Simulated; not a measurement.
Method: DFT PBE, scalar-relativistic, plane waves, PAW. All cells share a 420 eV cutoff and Γ-centred k meshes spaced at most about 0.3 Å⁻¹ (about 0.25 or finer for metals, 2π included). Collinear spin in cells that started with moments and kept them past the coarse steps, no spin elsewhere.

All energies are static (0 K, no zero-point motion). All come from trial cells, and lower structures may exist.

Problem. Which of these relaxed structures of MnCu5 is the lowest in energy?
A. Space group P4/mmm (No. 123), tetragonal, a = 2.639 Å, c = 10.619 Å. Around Mn lie 8 Cu at 2.61 Å and 4 Mn at 2.64 Å; Cu on a site of symmetry 4/mmm is surrounded by 12 Cu at 2.55–2.64 Å; around Cu on a site of symmetry 4mm lie 12 Cu at 2.55–2.64 Å; around Cu on a second site of symmetry 4mm lie 8 Cu at 2.56–2.64 Å and 4 Mn at 2.61 Å.
B. Space group P-6m2 (No. 187), hexagonal, a = 2.562 Å, c = 12.722 Å. Around Mn lie 6 Mn at 2.56 Å and 6 Cu at 2.60 Å; Cu on a site of symmetry 3m is surrounded by 9 Cu at 2.56–2.58 Å and 3 Mn at 2.60 Å; Cu on a site of symmetry -6m2 has 12 Cu at 2.56–2.57 Å; around Cu on a second site of symmetry 3m lie 12 Cu at 2.56–2.58 Å.

Solution. A. It has Mn and Cu ordered on fcc sites, space group P4/mmm (No. 123); the next, B, with Mn and Cu ordered on hcp sites, space group P-6m2 (No. 187), lies 17 meV/atom higher. Largest moments: A 3.4 μB, B 2.4 μB. Counting all near atoms (those within 1.25 times the shortest distance at each site), the lowest and the next both have Mn 12, Cu 12. Even the lowest lies +0.08 eV/atom against the elements.

The magnetic state reached may not be the lowest. Cells relaxed within their symmetry can be saddle points. Some structure types and database cells were kept out of the candidates from the start, so a known form may be missing.

Timing: of two of the runs behind this (PBE cell relaxation; inputs of 6 atoms), the shorter took 18 min of wall time and the longer 26 min, on one thread of Intel Xeon at 2.5 GHz (Skylake/Cascade Lake). Launch command: `dft run input.yaml --threads 1 --pin off --max-ram 2560MiB --backend cpu --events-out ev --progress --plain --runs-dir out`. The hosts were shared, so the times are rough. The program was a development build.
